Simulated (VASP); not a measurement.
Here is a VASP 6.6.1 calculation.

INCAR

```
  ALGO = Normal
  EDIFF = 1E-6
  ENCUT = 500
  GGA = PS
  GGA_COMPAT = F
  ISIF = 2
  ISMEAR = 0
  LASPH = T
  LCHARG = F
  LREAL = F
  LWAVE = F
  NBANDS = 11
  NELM = 120
  PREC = Accurate
  SIGMA = 0.01
```

The input KPOINTS:

```
k-points
0
Gamma
  8 8 8
```

Contents of POSCAR:

```
AlP
1.0
    0.0000000000      2.7351727429      2.7351727429
    2.7351727429      0.0000000000      2.7351727429
    2.7351727429      2.7351727429      0.0000000000
Al P
1 1
Direct
    0.0000000000      0.0000000000      0.0000000000
    0.7500000000      0.7500000000      0.7500000000
```

Potentials or basis: VASP PAW PBE potentials, release 64 (Al, P).

Launch:

```sh
$ cat potpaw_PBE.64/Al/POTCAR potpaw_PBE.64/P/POTCAR > POTCAR
$ mpirun -np 1 vasp_std > vasp.out
```

(1) Predict the pressure.

(2) Predict the band gap on the k mesh.

## Answers

(1) 0.0 GPa.

(2) 1.45 eV (least direct gap 3.16 eV).

Caveat: the PAW data sets were made with another functional, which shifts forces and pressure a little.

**The experiment to reproduce.**

A printed reference work, data compilation reports, for a bulk crystal of AlP at 4.2 K: band gap 2.505 eV (indirect).

A measured gap of AlP is 2.505 eV (indirect; 4.2 K; a printed reference work, data compilation); the calculated 1.45 eV misses it by -1.06 eV. The value is that of PBEsol on a finite k mesh, which can miss the band edges, without temperature or zero-point motion. Semilocal functionals fall short of measured gaps as a rule.

Run time: the PBEsol single point behind this (2 atoms in its input) took 7.7 s of wall time on one MPI rank of Intel Xeon Platinum 8488C (Sapphire Rapids). The host was shared with other jobs, which can slow a run.
